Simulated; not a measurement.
Surface calculation: fcc Al (110), 5 layers

The slab is cut from the fcc crystal, the stable phase, as relaxed on PAW files (15.91 Å³/atom), with 16 Å of vacuum and a dipole correction:

```yaml
crystal:
  lattice:
    - [2.82292, 0.00000, 0.00000]
    - [0.00000, 3.99222, 0.00000]
    - [0.00000, 0.00000, 21.64580]
  atoms:
    - { symbol: Al, position: [0.00000, 0.00000, 0.36959] }
    - { symbol: Al, position: [0.50000, 0.50000, 0.43479] }
    - { symbol: Al, position: [0.00000, 0.00000, 0.50000] }
    - { symbol: Al, position: [0.50000, 0.50000, 0.56521] }
    - { symbol: Al, position: [0.00000, 0.00000, 0.63041] }
```

All numbers are r²SCAN results (scalar-relativistic) from the program, with a Γ-centred 13×9×1 k mesh, Fermi–Dirac smearing of 0.05 eV, no spin polarisation. Methods: LAPW: all electrons, basis error target 1 meV/atom; PAW: frozen-core files, cutoff 500 eV.

The bulk energy comes from a cell in the slab's orientation on a 13×9×13 mesh. The surface energy is (E(slab) − N·E(bulk))/2A at zero smearing, the mean of both faces; thin slabs carry quantum-size effects.

The PAW files were made under PBE. The cell is 1×1, so reconstructions are forbidden, and in slabs of four or five layers the relaxations can be far larger than at a real surface.

**Question.** As cut, the LAPW slab lies 1.555 eV above 5 atoms of bulk. What surface energy is that?

**Answer.** Over two faces of 11.27 Å² it is 69.0 meV/Å², and times 16.02 J/m² per eV/Å² that gives γ = 1.106 J/m².

```json
{"method": "LAPW", "γ as cut (J/m²)": "1.106", "γ relaxed (J/m²)": "1.073", "Φ as cut (eV)": "3.91", "Φ relaxed (eV)": "3.94"}
{"method": "PAW", "γ as cut (J/m²)": "1.108", "γ relaxed (J/m²)": "1.074", "Φ as cut (eV)": "3.91", "Φ relaxed (eV)": "3.94"}
```

**Question.** How do the spacings between the planes relax?

**Answer.** From the bottom face up: d12 -6.9 % of 1.411 Å, d23 -0.6 % of 1.411 Å, d34 -0.6 % of 1.411 Å, d45 -6.9 % of 1.411 Å.

**Question.** A field of 0.2 V/Å is applied along the normal, atoms held. What follows?

**Answer.** LAPW finds an induced dipole of 0.1078 e·Å a cell (PAW 0.1079), that is 8.66 Å for 4πα over the area, against 5.43 Å between the outer atoms.

**Question.** What changes if the vacuum is set to 11 Å?

**Answer.** LAPW then gives: no gap, work function 3.94 eV; PAW: no gap, work function 3.94 eV. The program warns that the vacuum is too thin.

**Question.** A 2p core hole is made on one atom of each kind in every 1×1 cell (PAW hole dataset, neutral cell, valence without spin). What does it cost by layer?

**Answer.** layer 1 74.49 eV, layer 2 74.55 eV, layer 3 74.56 eV. Shifts between layers mean more than the absolute values, and a whole layer of holes screens otherwise than one hole.

**Question.** In the relaxed 1×1 cell, replace the outer, then the middle Al by Si, which changes a whole layer. What shift does this Z+1 picture give?

**Answer.** E(outer) − E(middle) = -0.20 eV by LAPW and -0.20 eV by PAW; a positive value puts the surface line at higher binding energy.

Cost: 15 timed runs behind this (inputs of 2 to 5 atoms) took 2.5 to 79 s of wall time each (median 28 s), on 2 threads of Arm Neoverse V2. Launch command: `dft run input.yaml --threads 2 --pin off --max-ram 4096MiB --backend cpu --events-out ev --progress --plain --runs-dir out`. The hosts were shared with other jobs. The program was a development build.
